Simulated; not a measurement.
**HfCo$_{2}$, a strained cell with displaced atoms**

```yaml
crystal:
  lattice:
    - [-0.09515, 3.36260, 3.48088]
    - [3.24256, -0.01458, 3.40031]
    - [3.27771, 3.31718, -0.04973]
  atoms:
    - { symbol: Hf, position: [0.00499, 0.99762, 0.00086] }
    - { symbol: Hf, position: [0.26119, 0.25276, 0.24457] }
    - { symbol: Co, position: [0.64294, 0.62251, 0.62035] }
    - { symbol: Co, position: [0.14478, 0.61886, 0.62635] }
    - { symbol: Co, position: [0.63836, 0.63104, 0.12269] }
    - { symbol: Co, position: [0.59381, 0.11257, 0.64928] }
```

The numbers come from plane-wave PAW DFT: PBE, no spin polarisation, 420 eV, 5×5×5 (shifted by 0, 0.5, 0 steps) k points, fermi-dirac occupations (width 0.1 eV). Nothing was relaxed.

Formation energy: -0.29 eV an atom against the elements' usual phases (free molecules for gases, crystals otherwise, with no correction for O₂ or N₂), so it is bound against them; other compounds may still compete. Relaxing would lower it.
Forces: The largest is on Co6: 1.62 eV/Å, components (-0.25, 0.29, 1.57). It makes 121° with the line to a nearest neighbour, Co3 at 2.26 Å.
Electronic structure: It is a metal, with about 7.9 states/eV a cell as the mean within 0.25 eV of the Fermi level, mostly Co d (75 %) and Hf d (16 %).
Stress: The pressure is 13.6 GPa (compression positive), so with the atoms held at these fractions the cell would first expand; the forces are large, so a full relaxation may end otherwise. The principal stresses 5.8, 15.2, 19.8 GPa differ, so its shape would change too.
Contacts: Co–Co at 2.26 Å: least valence density 0.52 e/Å³ and ELF 0.27 there. Hf–Co at 2.68 Å: least valence density 0.32 e/Å³ and ELF 0.24 there. Hf–Hf at 2.87 Å: least valence density 0.22 e/Å³ and ELF 0.12 there. These are pseudo-fields; inside the PAW spheres they differ from the all-electron ones.

Origin: a strained cell with displaced atoms, so it need not be a known compound. Caveats: no spin polarisation, so a magnetic state may lie lower; the k mesh is coarse if the cell is a metal; atoms or cell far from equilibrium.

The run behind this (6 atoms in its input) took 59 s (wall time) on 2 threads (processor not recorded). The program was a development build.
